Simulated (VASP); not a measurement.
# ZnS (P6_3mc) in VASP: notebook

ZnS is run at these levels: PBE, PBE+D3(BJ); tasks: single point.

Everything below comes from runs of VASP 6.6.1. Logs are shortened: lines on timing, memory, paths and dates and some standing lists are left out, and cuts for length are marked.

**What was measured.**

A printed reference work, monograph reports, for a bulk crystal of ZnS at 4 K: band gap 3.911 eV (direct).

The runs below are set against these values where they give the same quantity.

## 1. The cell of the first run

Symmetry: P6_3mc, No. 186, hexagonal system. The conventional cell has a = 3.811 Å, b = 3.811 Å, c = 6.234 Å, α = 90.00°, β = 90.00°, γ = 120.00°. Within 3.1 Å of Zn (site symmetry 3m) lie 4 S at 2.31 to 2.40 Å. Within 3.1 Å of S (site symmetry 3m) lie 4 Zn at 2.31 to 2.40 Å.

## 2. Single point, PBE

Contents of INCAR:

```
ALGO = Normal ; EDIFF = 1E-6
ENCUT = 500 ; GGA = PE
GGA_COMPAT = False ; ISIF = 2
ISMEAR = 0 ; LASPH = True
LCHARG = True ; LELF = True
LREAL = False ; LVHAR = True
LWAVE = False ; NBANDS = 26
NELM = 120 ; PREC = Accurate
SIGMA = 0.05
```

Contents of KPOINTS:

```
k-points
0
Gamma
  8 8 4
```

Contents of POSCAR:

```
ZnS
1.0
    3.8109979848      0.0000000000      0.0000000000
   -1.9054989925      3.3004210686      0.0000000000
    0.0000000000      0.0000000000      6.2339986968
Zn S
2 2
Direct
    0.3333333333      0.6666666667      0.0000000000
    0.6666666667      0.3333333333      0.5000000000
    0.3333333333      0.6666666667      0.3850000000
    0.6666666667      0.3333333333      0.8850000000
```

Potentials or basis: VASP PAW PBE potentials, release 64 (Zn, S).

Started as:

```sh
$ cat potpaw_PBE.64/Zn/POTCAR potpaw_PBE.64/S/POTCAR > POTCAR
$ mpirun -np 1 vasp_std > vasp.out
```

OUTCAR:

```text
EDIFF = 1E-6
   ENCUT = 500
   GGA = PE
   ISIF = 2
   ISMEAR = 0
   LASPH = True
   LREAL = False
   NELM = 120
   PREC = Accurate

 ion  position               nearest neighbor table
   1  0.333  0.667  0.000-   4 2.31   4 2.31   4 2.31   3 2.40
   2  0.667  0.333  0.500-   3 2.31   3 2.31   3 2.31   4 2.40
   3  0.333  0.667  0.385-   2 2.31   2 2.31   2 2.31   1 2.40
   4  0.667  0.333  0.885-   1 2.31   1 2.31   1 2.31   2 2.40

  LATTYP: Found a hexagonal cell.
 ALAT       =     3.8109979848
 C/A-ratio  =     1.6357916540

  Lattice vectors:

 A1 = (   3.8109979848,   0.0000000000,   0.0000000000)
 A2 = (  -1.9054989925,   3.3004210686,   0.0000000000)
 A3 = (   0.0000000000,   0.0000000000,   6.2339986968)

Analysis of symmetry for initial positions (statically):
=====================================================================
 Subroutine PRICEL returns:
 Original cell was already a primitive cell.

 Routine SETGRP: Setting up the symmetry group for a
 hexagonal supercell.

 Subroutine GETGRP returns: Found 12 space group operations
 (whereof  6 operations were pure point group operations)
 out of a pool of 24 trial point group operations.

The static configuration has the point symmetry C_3v.
 The point group associated with its full space group is C_6v.

Analysis of symmetry for dynamics (positions and initial velocities):
=====================================================================
 Subroutine PRICEL returns:
 Original cell was already a primitive cell.

 Routine SETGRP: Setting up the symmetry group for a
 hexagonal supercell.

 Subroutine GETGRP returns: Found 12 space group operations
 (whereof  6 operations were pure point group operations)
 out of a pool of 24 trial point group operations.

The dynamic configuration has the point symmetry C_3v.
 The point group associated with its full space group is C_6v.

 Subroutine INISYM returns: Found 12 space group operations
 (whereof  6 operations are pure point group operations),
 and found     1 'primitive' translations

----------------------------------------------------------------------------------------

                                     Primitive cell

  volume of cell :      78.4106

  direct lattice vectors                    reciprocal lattice vectors
     3.810997985  0.000000000  0.000000000     0.262398459  0.151495821  0.000000000
    -1.905498993  3.300421069  0.000000000     0.000000000  0.302991642  0.000000000
     0.000000000  0.000000000  6.233998697     0.000000000  0.000000000  0.160410685

  length of vectors
     3.810997985  3.810997985  6.233998697     0.302991642  0.302991642  0.160410685

  position of ions in fractional coordinates (direct lattice)
     0.333333333  0.666666667  0.000000000
     0.666666667  0.333333333  0.500000000
     0.333333333  0.666666667  0.385000000
     0.666666667  0.333333333  0.885000000

  ion indices of the primitive-cell ions
   primitive index   ion index
                 1           1
                 2           2
                 3           3
                 4           4

----------------------------------------------------------------------------------------

 KPOINTS: k-points

Automatic generation of k-mesh.
 Grid dimensions read from file:
 generate k-points for:    8    8    4

 Generating k-lattice:

  Cartesian coordinates                     Fractional coordinates (reciprocal lattice)
     0.032799807  0.018936978  0.000000000     0.125000000 -0.000000000  0.000000000
     0.000000000  0.037873955  0.000000000     0.000000000  0.125000000  0.000000000
     0.000000000  0.000000000  0.040102671     0.000000000  0.000000000  0.250000000

  Length of vectors
     0.037873955  0.037873955  0.040102671

  Shift w.r.t. Gamma in fractional coordinates (k-lattice)
     0.000000000  0.000000000  0.000000000

 Subroutine IBZKPT returns following result:
 ===========================================

 Found     30 irreducible k-points:

 Following reciprocal coordinates:
            Coordinates               Weight
  0.000000  0.000000  0.000000      1.000000
  0.125000  0.000000  0.000000      6.000000
  0.250000  0.000000  0.000000      6.000000
  0.375000  0.000000  0.000000      6.000000
  0.500000  0.000000  0.000000      3.000000
  0.125000  0.125000  0.000000      6.000000
[... 16 lines left out ...]
  0.250000  0.000000  0.500000      6.000000
  0.375000  0.000000  0.500000      6.000000
 [... further k-points ...]
   k-points           NKPTS =     30   k-points in BZ     NKDIM =     30   number of bands    NBANDS=     26
   number of dos      NEDOS =    301   number of ions     NIONS =      4
   total plane-waves  NPLWV =  37632
   dimension x,y,z NGX =    28 NGY =   28 NGZ =   48
   dimension x,y,z NGXF=    56 NGYF=   56 NGZF=   96
   ions per type =               2   2
   NGX,Y,Z   is equivalent  to a cutoff of  12.21, 12.21, 12.80 a.u.
   NGXF,Y,Z  is equivalent  to a cutoff of  24.43, 24.43, 25.60 a.u.
 SYSTEM =  unknown system
   PREC   = accura    normal or accurate (medium, high low for compatibility)
   ISTART =      0    job   : 0-new  1-cont  2-samecut
   ICHARG =      2    charge: 1-file 2-atom 10-const
   ISPIN  =      1    spin polarized calculation?
   LNONCOLLINEAR =      F non collinear calculations
   LSORBIT =      F    spin-orbit coupling
   LASPH  =      T    aspherical Exc in radial PAW
   ENCUT  =  500.0 eV  36.75 Ry    6.06 a.u.   6.95  6.95 11.37*2*pi/ulx,y,z
   NELM   =    120;   NELMIN=  2; NELMDL= -5     # of ELM steps
   EDIFF  = 0.1E-05   stopping-criterion for ELM
   LREAL  =      F    real-space projection
   EDIFFG = 0.1E-04   stopping-criterion for IOM
   NSW    =      0    number of steps for IOM
   IBRION =     -1    ionic relax: 0-MD 1-quasi-New 2-CG
   NFREE  =      0    steps in history (QN), initial steepest desc. (CG)
   ISIF   =      2    stress and relaxation
   ISYM   =      2    0-nonsym 1-usesym 2-fastsym
   POTIM  = 0.5000    time-step for ionic-motion
   TEBEG  =    0.0;   TEEND  =   0.0 temperature during run
   PSTRESS=    0.0 pullay stress
   NELECT =      36.0000    total number of electrons
   NUPDOWN=      -1.0000    fix difference up-down
   EMIN   =  10.00;   EMAX   =-10.00  energy-range for DOS
   EFERMI =   0.00;   METHOD = LEGACY
   ISMEAR =     0;   SIGMA  =   0.05  broadening in eV -4-tet -1-fermi 0-gaus
   EFERMI_NEDOS =   21; number of points for ismear=-14 and -15
   IALGO  =     38    algorithm
   IMIX   =      4    mixing-type and parameters
     AMIX     =   0.40;   BMIX     =  1.00
     AMIX_MAG =   1.60;   BMIX_MAG =  1.00
  volume/ion in A,a.u.               =      19.60       132.29
  Fermi-wavevector in a.u.,A,eV,Ry     =   1.262944  2.386618 21.701665  1.595027
  Thomas-Fermi vector in A             =   2.396326
   LORBIT       =      0    0 simple, 1 ext, 2 COOP (PROOUT), +10 PAW based schemes
   GGA     = PE    functional components
   LHFCALC =     F    Hartree Fock is set to
   AEXX    =    0.0000 exact exchange contribution
   IVDW    =     0    specifies the selected vdW correction
   LEPSILON=     F    determine dielectric tensor
   LRPA    =     F    only Hartree local field effects (RPA)
 non-spin polarized calculation
 Gauss-broadening in eV      SIGMA  =   0.05
  energy-cutoff  :      500.00
  volume of cell :       78.41
 maximum number of plane-waves:      2012
 NGX is ok and might be reduce to    28

 number of electron      35.9999977 magnetization

 Free energy of the ion-electron system (eV)
  ---------------------------------------------------
  ext. energy  EPLUGINS =         0.00000000
  ---------------------------------------------------
  free energy    TOTEN  =       -13.65333841 eV

  energy without entropy =      -13.65333841  energy(sigma->0) =      -13.65333841

 E-fermi :   2.4262     XC(G=0):  -9.6512

 val. band max:        2.1626375702   @ k =   0.0000   0.0000   0.0000
 cond. band min:       4.4157296982   @ k =   0.0000   0.0000   0.0000
 fundamental gap:      2.2530921279
 Fermi energy:         2.4261560601

 k-point     1 :       0.0000    0.0000    0.0000
  band No.  band energies     occupation
      1     -11.0311      2.00000
      2     -10.1081      2.00000
      3      -4.2064      2.00000
      4      -4.2064      2.00000
      5      -4.1421      2.00000
      6      -4.1421      2.00000
[... 18 lines left out ...]
     25       9.7855      0.00000
     26      11.4725      0.00000

 k-point     2 :       0.1250    0.0000    0.0000
  band No.  band energies     occupation
      1     -10.9248      2.00000
      2     -10.0470      2.00000
      3      -4.2149      2.00000
      4      -4.1812      2.00000
      5      -4.1351      2.00000
      6      -4.1097      2.00000
[... 18 lines left out ...]
     25      10.2701      0.00000
     26      10.8064      0.00000

 k-point     3 :       0.2500    0.0000    0.0000
  band No.  band energies     occupation
      1     -10.6397      2.00000
      2      -9.9042      2.00000
      3      -4.2163      2.00000
      4      -4.1253      2.00000
      5      -4.1116      2.00000
      6      -4.0285      2.00000
[... 18 lines left out ...]
     25      10.6044      0.00000
     26      11.1019      0.00000

 k-point     4 :       0.3750    0.0000    0.0000
  band No.  band energies     occupation
      1     -10.2877      2.00000
      2      -9.7885      2.00000
      3      -4.1861      2.00000
      4      -4.0806      2.00000
      5      -4.0471      2.00000
      6      -3.9400      2.00000
[... 18 lines left out ...]
     25      10.9604      0.00000
     26      12.4441      0.00000

 k-point     5 :       0.5000    0.0000    0.0000
  band No.  band energies     occupation
      1     -10.0951      2.00000
      2      -9.7734      2.00000
      3      -4.1707      2.00000
      4      -4.0664      2.00000
      5      -3.9540      2.00000
      6      -3.9035      2.00000
[... 18 lines left out ...]
     25      11.2477      0.00000
     26      13.5306      0.00000

 k-point     6 :       0.1250    0.1250    0.0000
  band No.  band energies     occupation
      1     -10.7285      2.00000
      2      -9.9448      2.00000
      3      -4.2091      2.00000
      4      -4.1498      2.00000
      5      -4.1013      2.00000
      6      -4.0873      2.00000
[... 427 lines left out ...]
 k-point    21 :       0.0000    0.0000    0.5000
  band No.  band energies     occupation
      1     -10.6083      2.00000
      2     -10.6083      2.00000
      3      -4.1811      2.00000
      4      -4.1811      2.00000
      5      -4.1811      2.00000
      6      -4.1811      2.00000
[... 18 lines left out ...]
     25       8.9987      0.00000
     26       8.9987      0.00000

 k-point    22 :       0.1250    0.0000    0.5000
  band No.  band energies     occupation
      1     -10.5195      2.00000
      2     -10.5195      2.00000
      3      -4.1948      2.00000
      4      -4.1948      2.00000
      5      -4.1518      2.00000
      6      -4.1518      2.00000
[... 18 lines left out ...]
     25       9.4282      0.00000
     26       9.4282      0.00000

 k-point    23 :       0.2500    0.0000    0.5000
  band No.  band energies     occupation
      1     -10.2908      2.00000
      2     -10.2908      2.00000
      3      -4.1999      2.00000
      4      -4.1999      2.00000
      5      -4.0808      2.00000
      6      -4.0808      2.00000
[... 18 lines left out ...]
     25      10.3021      0.00000
     26      10.3021      0.00000

 k-point    24 :       0.3750    0.0000    0.5000
  band No.  band energies     occupation
      1     -10.0380      2.00000
      2     -10.0380      2.00000
      3      -4.1812      2.00000
      4      -4.1812      2.00000
      5      -4.0120      2.00000
      6      -4.0120      2.00000
[... 18 lines left out ...]
     25      11.0239      0.00000
     26      11.0239      0.00000

 [... further k-points ...]

------------------------ aborting loop because EDIFF is reached ----------------------------------------

  FORCE on cell =-STRESS in cart. coord.  units (eV):
  Direction    XX          YY          ZZ          XY          YZ          ZX
  --------------------------------------------------------------------------------------
  -------------------------------------------------------------------------------------
  Total        1.5520471      1.5520471      0.5423774     -0.0000000      0.0000000      0.0000000
  in kB       31.7132454     31.7132454     11.0824919     -0.0000000      0.0000000      0.0000000
  external PRESSURE =      24.8363276 kB  Pullay stress =       0.0000000 kB

 VOLUME and BASIS-vectors are now :
 -----------------------------------------------------------------------------
  energy-cutoff  :      500.00
  volume of cell :       78.41
      direct lattice vectors                 reciprocal lattice vectors
     3.810997985  0.000000000  0.000000000     0.262398459  0.151495821  0.000000000
    -1.905498993  3.300421069  0.000000000     0.000000000  0.302991642  0.000000000
     0.000000000  0.000000000  6.233998697     0.000000000  0.000000000  0.160410685

 POSITION                                       TOTAL-FORCE (eV/Angst)
 -----------------------------------------------------------------------------------
     -0.00000      2.20028      0.00000         0.000000     -0.000000      0.322653
      1.90550      1.10014      3.11700        -0.000000      0.000000      0.322653
     -0.00000      2.20028      2.40009         0.000000      0.000000     -0.322653
      1.90550      1.10014      5.51709        -0.000000      0.000000     -0.322653
 -----------------------------------------------------------------------------------
    total drift:                               -0.000000     -0.000000      0.000358

  FREE ENERGIE OF THE ION-ELECTRON SYSTEM (eV)
  ---------------------------------------------------
  free  energy   TOTEN  =       -13.6533384129 eV

  energy  without entropy=      -13.6533384129  energy(sigma->0) =      -13.65333841
```

It took 2.1 min on 1 thread of Intel Xeon 8259CL, shared host; peak memory 0.18 GiB.

Results:

```
Free energy            : -13.6533 eV
Pressure               : 2.5 GPa
Largest force          : 0.323 eV/Å
Band gap on the k mesh : 2.25 eV
```

Forces in eV/Å, atoms in the order of the input:
```
Zn   0.000  0.000  0.323
Zn   0.000  0.000  0.323
S    0.000  0.000 -0.323
S    0.000  0.000 -0.323
```

Stress tensor (GPa, compression positive):
```
3.17 0.00 0.00
0.00 3.17 0.00
0.00 0.00 1.11
```

Levels at points of the mesh, in eV from the valence-band top:
| k point | band 16 | band 17 | band 18 | band 19 | band 20 | band 21 |
| --- | --- | --- | --- | --- | --- | --- |
| (0.00, 0.00, 0.00) | -0.01 | -0.01 | 0.00 | 2.25 | 3.00 | 6.30 |
| (0.50, 0.00, 0.00) | -2.25 | -1.56 | -0.98 | 3.62 | 4.27 | 5.18 |
| (0.00, 0.00, 0.50) | -0.45 | -0.45 | -0.45 | 3.51 | 3.51 | 6.73 |
| (0.50, 0.00, 0.50) | -1.66 | -1.53 | -1.53 | 3.62 | 3.62 | 5.15 |

## 3. Single point, PBE

Contents of INCAR:

```
SYSTEM = ZnS
PREC = Accurate
ENCUT = 500
EDIFF = 1E-6
ISMEAR = 0
SIGMA = 0.05
LREAL = .False.
LASPH = .True.
NELM = 120
ALGO = Normal
ISIF = 2
LWAVE = .False.
LCHARG = .False.
GGA = PE
NBANDS = 26
GGA_COMPAT = .False.
```

Contents of KPOINTS:

```
regular mesh
0
Gamma
  8 8 4
  0 0 0
```

Contents of POSCAR:

```
ZnS
1.0
    3.8068506073      0.0000000000      0.0000000000
   -1.9034253037      3.2968293343      0.0000000000
    0.0000000000      0.0000000000      6.2475893693
Zn S
2 2
Direct
    0.3333333333      0.6666666667      0.0054009072
    0.6666666667      0.3333333333      0.5054009072
    0.3333333333      0.6666666667      0.3795990928
    0.6666666667      0.3333333333      0.8795990928
```

Potentials or basis: VASP PAW PBE potentials, release 64 (Zn, S).

Started as:

```sh
$ cat potpaw_PBE.64/Zn/POTCAR potpaw_PBE.64/S/POTCAR > POTCAR
$ mpirun -np 1 vasp_std > vasp.out
```

It took 2.2 min on 1 thread of Intel Xeon 8259CL, shared host; peak memory 0.18 GiB.

Results (log left out):

```
Free energy            : -13.6751 eV
Pressure               : 2.3 GPa
Band gap on the k mesh : 2.21 eV
```

Levels at points of the mesh, in eV from the valence-band top:
```
           k point  band 14  band 15  band 16  band 17  band 18  band 19  band 20  band 21  band 22  band 23
(0.00, 0.00, 0.00)    -0.90    -0.90    -0.08     0.00     0.00     2.21     3.11     6.31     6.31     6.57
(0.50, 0.00, 0.00)    -4.13    -3.29    -2.24    -1.69    -0.89     3.67     4.25     5.11     6.91     7.40
(0.00, 0.00, 0.50)    -2.88    -0.47    -0.47    -0.47    -0.47     3.57     3.57     6.77     6.77     6.77
(0.50, 0.00, 0.50)    -4.88    -1.64    -1.64    -1.62    -1.62     3.55     3.55     5.22     5.22     8.82
```

A hybrid or GW would open this gap; PBE tends to underestimate it.

## 4. Single point, PBE+D3(BJ)

Contents of INCAR:

```
SYSTEM = ZnS
  ALGO = Normal
  EDIFF = 1E-6
  ENCUT = 500
  GGA = PE
  GGA_COMPAT = .FALSE.
  ISIF = 2
  ISMEAR = 0
  IVDW = 12
  LASPH = .TRUE.
  LCHARG = .TRUE.
  LELF = .TRUE.
  LREAL = .FALSE.
  LVHAR = .TRUE.
  LWAVE = .FALSE.
  NBANDS = 26
  NELM = 120
  PREC = Accurate
  SIGMA = 0.05
```

Contents of KPOINTS:

```
k-points
0
G
  8 8 4
  0 0 0
```

POSCAR is that of step 3.

Started as:

```sh
$ cat potpaw_PBE.64/Zn/POTCAR potpaw_PBE.64/S/POTCAR > POTCAR
$ mpirun -np 1 vasp_std > vasp.out
```

Run time: 1.9 min. Hardware: 1 thread of Intel Xeon 8259CL, shared host; peak memory 0.19 GiB.

Results (log left out):

* Free energy: -14.9146 eV
* Pressure: -0.5 GPa
* Largest force: 0.004 eV/Å
* Band gap on the k mesh: 2.21 eV
* Dispersion energy per atom: -0.310 eV

Forces on the atoms (eV/Å):
```
Zn   0.000  0.000  0.004
Zn   0.000  0.000  0.004
S    0.000  0.000 -0.004
S    0.000  0.000 -0.004
```

Levels at points of the mesh, in eV from the valence-band top:
| k point | band 15 | band 16 | band 17 | band 18 | band 19 | band 20 | band 21 | band 22 |
| --- | --- | --- | --- | --- | --- | --- | --- | --- |
| (0.00, 0.00, 0.00) | -0.90 | -0.08 | 0.00 | 0.00 | 2.21 | 3.11 | 6.31 | 6.31 |
| (0.50, 0.00, 0.00) | -3.29 | -2.24 | -1.69 | -0.89 | 3.67 | 4.25 | 5.11 | 6.91 |
| (0.00, 0.00, 0.50) | -0.47 | -0.47 | -0.47 | -0.47 | 3.57 | 3.57 | 6.77 | 6.77 |
| (0.50, 0.00, 0.50) | -1.64 | -1.64 | -1.62 | -1.62 | 3.55 | 3.55 | 5.22 | 5.22 |

## 5. The runs side by side

```csv
level,cell,gap on the mesh (eV),pressure (GPa)
PBE,"a = 3.811, b = 3.811, c = 6.234 Å, angles 90.0, 90.0, 120.0°, 4 atoms, atomic positions A",2.25,2.5
PBE,"a = 3.807, b = 3.807, c = 6.248 Å, angles 90.0, 90.0, 120.0°, 4 atoms, atomic positions B",2.21,2.3
PBE+D3(BJ),"a = 3.807, b = 3.807, c = 6.248 Å, angles 90.0, 90.0, 120.0°, 4 atoms, atomic positions B",2.21,-0.5
```

Alike in all rows: task single point; potentials or basis VASP PAW PBE potentials, release 64 (Zn, S); no spin polarisation; k mesh 8 × 8 × 4; cutoff (eV) 500; smearing gaussian 0.05 eV.

Absolute energies hang on the potentials; compare differences alone.

## 6. Comparison with measurements

Step 4. Measured gap of ZnS: 3.911 eV (direct; 4 K; a printed reference work, monograph). This calculation gives 2.21 eV (-1.70 eV). The value is that of PBE+D3(BJ), without temperature or zero-point motion. Semilocal functionals fall short of measured gaps as a rule.
